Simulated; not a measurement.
input.yaml

```yaml
crystal:
  lattice:
    - [2.8638698861, 0.0, 0.0]
    - [-1.431934943, 2.4801840745, 0.0]
    - [0.0, 0.0, 4.5399943151]
  atoms:
    - { symbol: Ti, position: [0.3333333333, 0.6666666667, 0.25] }
    - { symbol: Ti, position: [0.6666666667, 0.3333333333, 0.75] }
hamiltonian:
  xc: lda
  pseudopotentials:
    kind: paw
    paw:
      Ti: "pseudopotentials/Ti.paw"
basis:
  ecutwfc: 250
  fft_grid_basis: typed
kpoints:
  mp_grid: { grid: [13, 13, 7], shift: [0, 0, 0] }
magnetization:
  spin_polarized: false
scf:
  occupations: { method: fermi_dirac, width: 0.1 }
  lower_state_search: "off"
output:
  stress: true
```

and its output:

```
Warning: basis.ecutwfc = 250 eV is below the records' recommended 420 eV, and the density's cutoff is lower with it unless basis.ecutrho_ratio is high enough to keep the records' density cutoff: compare with a run at a higher cutoff
Warning: the record states the generating functional pbe (its physics header spells it `PBE`), which answers neither for hamiltonian.xc's functional nor for the lda family's — results may be inconsistent (PPs are generated against a specific XC)
Engine: dft, aarch64-unknown-linux-gnu
Pseudopotentials: kind: paw
Pseudopotential: Ti, paw, valence charge 12, recommended cutoff 420 eV (normal) 
Functional definition: SPW92
  exchange = slater_x
  correlation = pw_c
Crystal: 2 atoms, lattice volume = 32.247 Å³
Basis set: ecut = 250 eV, 299 PW (Γ)
Bands: 16, of which v1, the nominal top of the filled ones, is band 12 counted from 1 (11 counted from 0)
Symmetry: 24 space group operations
Space group: P63/mmc (ITA 194), of the structure as read, at distance tolerance 3.2e-5 Å
k-points: 84 of 1183
Non-local potential: Ti, projectors of the file, l = 0: 3, l = 1: 2, l = 2: 3, l = 3: 1
PAW form: soft (Blöchl's): semilocal exchange-correlation on the pseudo side does not see the compensation charge
PAW frozen core: Ti, regenerated for the run's functional, and the local potential with it (the file was generated under x = pbe(κ = 0.804, μ = 0.2195149727645171), c = pbe(β = 0.06672455060314922))
PAW one-centre angular grid: Ti, 590 points (default); XC on 64 Gauss nodes
Initial density: superposition of atomic densities (neutral atoms: chi_scale 0, normalization atom), corrected by the library's trained network
Initial wavefunctions: pseudopotential atomic-orbital guess
Functional: x = slater, c = lda
SCF iter   1: F=—  HF=-4898.632986 eV  |F-HF|=—  |Δ(HF+E_count)|=         —  Δρ=2.99e-2  dr2=1.24e-1  ethr=1.77e-3  ⟨swp⟩=3.2  Hψ=5327  notcnv=0
SCF iter   2: F=—  HF=-4898.525525 eV  |F-HF|=—  |Δ(HF+E_count)|=   1.07e-1  Δρ=1.03e-2  dr2=8.95e-3  ethr=5.17e-4  ⟨swp⟩=2.3  Hψ=3175  notcnv=0
SCF iter   3: F=—  HF=-4898.516585 eV  |F-HF|=—  |Δ(HF+E_count)|=   8.94e-3  Δρ=1.41e-3  dr2=1.38e-4  ethr=3.73e-5  ⟨swp⟩=5.2  Hψ=9989  notcnv=0  defer=5
automatic band count: the SCF goes on with 20 bands, as 16 were too few: the levels above may hold too much charge
SCF iter   4: F=—  HF=-4898.516827 eV  |F-HF|=—  |Δ(HF+E_count)|=   2.42e-4  Δρ=1.20e-4  dr2=2.06e-6  ethr=5.74e-7  ⟨swp⟩=2.0  Hψ=3347  notcnv=0  defer=5
SCF iter   5: F=—  HF=-4898.516830 eV  |F-HF|=—  |Δ(HF+E_count)|=   3.77e-6  Δρ=1.51e-5  dr2=5.04e-8  ethr=8.58e-9  ⟨swp⟩=2.0  Hψ=2488  notcnv=0  defer=5
SCF iter   6: F=-4898.516830 eV  HF=-4898.516830 eV  |F-HF|=6.28e-11  |Δ(HF+E_count)|=   1.94e-8  Δρ=1.35e-6  dr2=2.71e-10  ethr=2.10e-10  ⟨swp⟩=1.4  Hψ=4727  notcnv=0
SCF 1 converged in 6 iterations: F = -4898.516830 eV  dr2 = 2.71e-10
SCF converged after 6 iterations
Free energy (F): -4898.516830 eV
Harris-Foulkes:  -4898.516830 eV  (|F-HF|=6.28e-11)
Internal energy: -4898.439945 eV  (E = F + TS)
E sigma→0 (E₀):  -4898.478388 eV
Entropy (-TS):   -0.076885 eV (-38.443 meV/atom)
Fermi energy:    14.201018 eV
--- Per-component energies (eV) ---
  E_band       = -292.081513
  E_kinetic    = 554.964549
  E_local      = -1550.860331  (includes V_loc(G=0)·N_el)
  E_nonlocal   = 24.230835
  E_hartree    = 639.284322
  E_xc         = -195.496810
  E_vxc        = -246.159887  (∫ρ·V_xc dr)
  E_paw        = -2000.981930  (= ΣΔE_a)
  E_vpaw       = -352.828310  (= ΣTr[D̂ρ^β])
  E_aug_tail   = 0.003556  (compensation charges beyond the density's cutoff)
  E_ewald      = -2370.236037
  E_core_change = 0.651901  (= ΣΔE_core)
  E_smearing   = -0.076885  (= −TS)
  E_closure    = 0.000000  (closes the sum)
  Σ components = -4898.516830   (vs F -4898.516830, Δ=0.00e0)
--- Stress (GPa, compression-positive) ---
       -3.598089       0.000000       0.000000
        0.000000      -3.598089       0.000000
        0.000000       0.000000      -2.071829
  P = ⅓ Tr σ = -3.0893 GPa (-30.893 kbar)
```

Launched by

```sh
dft run input.yaml --threads 2 --pin off --max-ram 5120MiB --backend cpu --events-out ev --progress --plain --runs-dir out
```

On 2 threads of Arm Neoverse V2 (shared host) this took about 0.75 s of wall time and 1.3 s of CPU time, with 0.28 GiB at the peak.
